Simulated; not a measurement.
# Orderings of AlGaN2 on the wurtzite lattice

These are results of DFT PBE, scalar-relativistic, plane waves, PAW, not measurements. All cells share a 420 eV cutoff and Γ-centred k meshes spaced about 0.3 Å⁻¹ or finer (0.25 for metals, 2π included). No spin polarisation.

These are static total energies at zero pressure. Each row is a relaxed arrangement of Al and Ga on shared sites of the wurtzite type. The column n gives the unlike atoms among the 12 nearest shared sites, averaged over those sites; energies count from the lowest row.

```tsv
row	space group	source	atoms	n (of 12)	V (Å³/atom)	gap on mesh (eV)	ΔE (meV/atom)
1	P3m1 (No. 156)	invented	8	3.00	11.20	2.58	5.1
2	P3m1 (No. 156)	invented	4	6.00	11.20	2.69	?
3	Pmc2_1 (No. 26)	invented	8	8.00	11.20	2.84	1.1
4	Pna2_1 (No. 33)	invented	16	8.00	11.19	2.86	0.0
```

The cell of row 2:

Space group P3m1 (No. 156). a = 3.172 Å, b = 3.172 Å, c = 5.143 Å, α = 90.00°, β = 90.00°, γ = 120.00°
```csv
atom,site,symmetry,x,y,z
Al,1a,3m.,0.0000,0.0000,0.9998
Ga,1b,3m.,0.3333,0.6667,0.5019
N,1a,3m.,0.0000,0.0000,0.3709
N,1b,3m.,0.3333,0.6667,0.8874
```

Question: Estimate the missing energy, and say where the row ranks.

Answer: 6.3 meV/atom, above row 1, the highest. The count n alone doesn't order these rows. Row 2: Al is surrounded by 4 N at 1.91–1.92 Å; Ga is surrounded by 4 N at 1.95–1.98 Å; N on its first site is surrounded by 1 Al at 1.91 Å and 3 Ga at 1.95 Å; around N on its second site lie 3 Al at 1.92 Å and 1 Ga at 1.98 Å.

Kohn–Sham gaps at this level usually fall short of measured ones. The best arrangement computed on the zinc blende type lies 10 meV/atom higher than the lowest row. Only small cells were tried; in real samples the shared sites are often disordered. Some candidate types were left out of the draw beforehand, so a known form may be missing.

Time and hardware: 12 of the runs behind this (PBE cell relaxation; inputs of 4 to 16 atoms) needed 9.1 s to 5.3 min of wall time each (median 45 s), on one thread of Intel Xeon at 2.5 GHz (Skylake/Cascade Lake). Launch command: `dft run input.yaml --threads 1 --pin off --max-ram 2560MiB --backend cpu --events-out ev --progress --plain --runs-dir out`. The hosts were shared, and the program was a development build.
